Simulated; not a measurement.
Input

```yaml
crystal:
  lattice:
    - [14.0, 0.0, 0.0]
    - [0.0, 14.4, 0.0]
    - [0.0, 0.0, 14.8]
  atoms:
    - { symbol: Rh, position: [0.5, 0.5, 0.5], spin: 3.0 }
  symmetry: { detect: false, time_reversal: true }
hamiltonian:
  xc: r2scan
  pseudopotentials:
    kind: paw
    paw:
      Rh: "pseudopotentials/Rh.paw"
basis:
  ecutwfc: 500
  fft_grid_basis: typed
kpoints:
  mp_grid: { grid: [1, 1, 1], shift: [0, 0, 0] }
magnetization:
  spin_polarized: true
scf:
  occupations: { method: fermi_dirac, width: 0.01 }
```

and its output:

```
Engine: dft, aarch64-unknown-linux-gnu
Pseudopotentials: kind: paw
Pseudopotential: Rh, paw, valence charge 17, recommended cutoff 500 eV (meta_gga) 
Functional definition: r2SCAN
  parameter k0 = 0.174
  parameter k1 = 0.065
  parameter a1 = 4.9479
  exchange = r2scan_x(k0 = k0, k1 = k1, a1 = a1)
  correlation = r2scan_c
Crystal: 1 atoms, lattice volume = 2983.680 Å³
Basis set: ecut = 500 eV, 75747 PW (Γ), exchange–correlation on 432×432×432 points (64 copies of the dense FFT grid, shifted against one another)
Bands: 14, of which v1, the nominal top of the filled ones, is band 9 counted from 1 (8 counted from 0)
Symmetry: 1 space group operations
k-points: 1
Non-local potential: Rh, projectors of the file, l = 0: 3, l = 1: 2, l = 2: 2, l = 3: 1
PAW form: soft (Blöchl's): semilocal exchange-correlation on the pseudo side does not see the compensation charge
PAW frozen core: Rh, regenerated for the run's functional (the file was generated under x = pbe(κ = 0.804, μ = 0.2195149727645171), c = pbe(β = 0.06672455060314922))
PAW one-centre angular grid: Rh, 590 points (default); XC on 160 Gauss nodes
Initial density: superposition of atomic densities (neutral atoms: chi_scale 0, normalization atom)
Starting moments: Σ|m| = 3 μB on 1 of 1 site
Initial wavefunctions: pseudopotential atomic-orbital guess
Functional: x = r2scan, c = r2scan; τ floored in thin density (d = 2e-4 eV/Å³)
iter 1 solved again at ethr=1.24e-4 eV; its pass at ethr=3.10e-3 eV (dr2=2.10e-2 eV) is discarded
SCF iter   1: F=—  HF=-6408.682263 eV  |F-HF|=—  |Δ(HF+E_count)|=         —  Δρ=4.05e-4 (↑4.05e-4 ↓4.03e-4)  dr2=2.85e-2  dr2_τ=3.75e-4  dr2_m=3.93e-4  M=2.950 μB ∫|m|=2.966 μB  β_m=1.00  ethr=1.24e-4  ⟨swp⟩=2.0  Hψ=248  notcnv=0
Mixer restart at iter 1: flushing history
eigensolver tolerance schedule calibrated: the retry pair's looser diagonalisation under-reported the residual by θ = 0.26 (0.19/decade); ethr = c·dr2/N_el runs at the constant in force after the calibration composes with the one it found (an armed cap, an earlier calibration), c = 2.8e-2
spin=Collinear: Resta preconditioning applied to the charge; magnetization (m = ρ↑ − ρ↓) channel mixes plain (no charge-response kernel on spin).
SCF iter   2: F=—  HF=-6410.672428 eV  |F-HF|=—  |Δ(HF+E_count)|=         —  Δρ=1.05e-2 (↑3.10e-4 ↓1.05e-2)  dr2=5.03e-1  dr2_τ=3.02e-2  dr2_m=7.54e-1  M=3.000 μB ∫|m|=3.024 μB  β_m=1.00  ethr=4.73e-5  ⟨swp⟩=4.5  Hψ=69  notcnv=0
SCF iter   3: F=—  HF=-6409.820294 eV  |F-HF|=—  |Δ(HF+E_count)|=   8.52e-1  Δρ=7.07e-4 (↑7.07e-4 ↓5.59e-4)  dr2=2.39e-3  dr2_τ=5.10e-4  dr2_m=1.02e-2  M=3.000 μB ∫|m|=3.038 μB  β_m=1.00  ethr=8.28e-5  ⟨swp⟩=4.0  Hψ=90  notcnv=0
SCF iter   4: F=—  HF=-6409.830774 eV  |F-HF|=—  |Δ(HF+E_count)|=   1.05e-2  Δρ=1.71e-4 (↑1.71e-4 ↓1.01e-4)  dr2=3.96e-4  dr2_τ=2.07e-5  dr2_m=2.19e-4  M=3.000 μB ∫|m|=3.041 μB  β_m=1.00  ethr=3.97e-6  ⟨swp⟩=5.0  Hψ=92  notcnv=0  κ⁻¹=1.0e0(r=1)
SCF iter   5: F=—  HF=-6409.831452 eV  |F-HF|=—  |Δ(HF+E_count)|=   6.78e-4  Δρ=7.12e-5 (↑6.74e-5 ↓7.12e-5)  dr2=1.03e-4  dr2_τ=6.49e-6  dr2_m=1.66e-6  M=3.000 μB ∫|m|=3.042 μB  β_m=1.00  ethr=6.56e-7  ⟨swp⟩=3.5  Hψ=64  notcnv=0  κ⁻¹=9.1e-3(r=2)
SCF iter   6: F=—  HF=-6409.832035 eV  |F-HF|=—  |Δ(HF+E_count)|=   5.83e-4  Δρ=3.78e-5 (↑3.78e-5 ↓3.62e-5)  dr2=3.05e-5  dr2_τ=2.26e-6  dr2_m=1.62e-7  M=3.000 μB ∫|m|=3.042 μB  β_m=1.00  ethr=1.70e-7  ⟨swp⟩=3.5  Hψ=66  notcnv=0  κ⁻¹=9.7e-4(r=3)
SCF iter   7: F=—  HF=-6409.832389 eV  |F-HF|=—  |Δ(HF+E_count)|=   3.54e-4  Δρ=3.70e-6 (↑3.70e-6 ↓3.20e-6)  dr2=6.39e-7  dr2_τ=1.63e-8  dr2_m=5.97e-9  M=3.000 μB ∫|m|=3.042 μB  β_m=1.00  ethr=5.05e-8  ⟨swp⟩=4.5  Hψ=91  notcnv=0  κ⁻¹=5.7e-5(r=4)
SCF iter   8: F=—  HF=-6409.832397 eV  |F-HF|=—  |Δ(HF+E_count)|=   8.04e-6  Δρ=2.17e-6 (↑2.17e-6 ↓1.86e-6)  dr2=1.64e-7  dr2_τ=8.55e-9  dr2_m=2.02e-9  M=3.000 μB ∫|m|=3.042 μB  β_m=1.00  ethr=1.06e-9  ⟨swp⟩=3.0  Hψ=65  notcnv=0  κ⁻¹=6.4e-6(r=5)
SCF iter   9: F=—  HF=-6409.832397 eV  |F-HF|=—  |Δ(HF+E_count)|=   1.78e-7  Δρ=5.37e-7 (↑5.37e-7 ↓5.02e-7)  dr2=1.19e-8  dr2_τ=9.54e-10  dr2_m=1.83e-10  M=3.000 μB ∫|m|=3.042 μB  β_m=1.00  ethr=2.72e-10  ⟨swp⟩=3.0  Hψ=62  notcnv=0  κ⁻¹=1.2e-6(r=6)
SCF iter  10: F=-6409.832398 eV  HF=-6409.832398 eV  |F-HF|=4.14e-8  |Δ(HF+E_count)|=   7.94e-7  Δρ=1.73e-7 (↑1.49e-7 ↓1.73e-7)  dr2=8.40e-10  dr2_τ=3.77e-11  dr2_m=4.12e-11  M=3.000 μB ∫|m|=3.042 μB  ethr=1.96e-11  ⟨swp⟩=1.0  Hψ=91  notcnv=0
SCF 1 converged in 10 iterations: F = -6409.832398 eV  dr2 = 8.40e-10
iteration 10: the least curvature of the free energy that was read at this close is 0.001 (0.091 in the run's own bands): near zero (its residual is 0.003), and the free energy falls along no way that was tried (none was if the reading's last walks met no value under 0.05); the search beside this close for states that part from it by one flipped spin was left: the run had been asked to end. To have that search made, resume the run if its error leaves work to a resume, else run the deck again in a fresh run directory
this state was not tested for a lower state beside it, because the mixer in use, unlike msr1, does not test its closes by its own steps (another_mixer; see scf.mixing.algorithm and scf.lower_state_search)
SCF converged after 10 iterations
Magnetization: 3.0000 μB (10.0000 up, 7.0000 down)
Absolute magnetization: 3.0249 μB (∫|ρ↑−ρ↓|, with the PAW one-centre terms)
Spin contamination: 0.0021 ħ² per cell (⟨S²⟩ above its minimum at these occupations)
Per-site moments (μB) at R_I (Å): [(2.999971691387134, 5.775)]
Free energy (F): -6409.832398 eV
Harris-Foulkes:  -6409.832398 eV  (|F-HF|=4.14e-8)
Internal energy: -6409.832398 eV  (E = F + TS)
E sigma→0 (E₀):  -6409.832398 eV
Fermi energy:    -4.068579 eV
--- Per-component energies (eV) ---
  E_band       = -530.302989
  E_kinetic    = 570.024352
  E_local      = -5331.273202  (includes V_loc(G=0)·N_el)
  E_nonlocal   = 365.817546
  E_hartree    = 2215.771965
  E_xc         = -210.875901
  E_vxc        = -307.241666  (∫ρ·V_xc dr)
  E_paw        = -3609.164633  (= ΣΔE_a)
  E_vpaw       = -281.798180  (= ΣTr[D̂ρ^β])
  E_aug_tail   = 0.000649  (compensation charges beyond the density's cutoff)
  E_vtau       = 22.623175  (kinetic-family band-sum trace: ∫τ·v_τ [+ j·A + Jᵃ·Aᵃ] dr)
  E_ewald      = -409.763215
  E_core_change = -0.369959  (= ΣΔE_core)
  E_smearing   = -0.000000  (= −TS)
  E_closure    = 0.000000  (closes the sum)
  Σ components = -6409.832398   (vs F -6409.832398, Δ=0.00e0)
--- Band table (eV) ---
  k-point 0 ↑: bands = ["-85.2070", "-52.4017", "-52.4017", "-52.4017", "-7.2605", "-7.2605", "-6.2081", "-6.2081", "-6.2081", "-4.8286", "-0.6764", "-0.6755", "-0.6742", "0.1623"]
  k-point 0 ↓: bands = ["-83.1932", "-50.3035", "-50.3035", "-50.3035", "-5.2710", "-5.2710", "-5.2710", "-3.3016", "-3.3016", "-2.8543", "0.1562", "0.2506", "0.2612", "0.2716"]
Error: SIGTERM received: cancelled ahead of the end of the searches for a lower state and the checks behind the self-consistent cycle: the result that stood is reported, with what was made of it, and may lie above the state on which the run would have ended. A resume of goes on from the state saved last, or from a result that was left at `state.next`, and makes the searches and checks that nothing else bars: give the resume the same folder of runs
Name the folder of runs with --runs-dir
```

The run was cut off at its time limit.

Timing: the run behind this was stopped at its time limit after 19 min of wall time on 4 threads of Arm Neoverse V1, with a peak memory of 5.6 GiB. The command was `dft run input.yaml --threads 4 --pin off --max-ram 10240MiB --backend cpu --events-out ev --progress --plain --runs-dir out`. The host was shared, so the time is rough. The program was a development build.
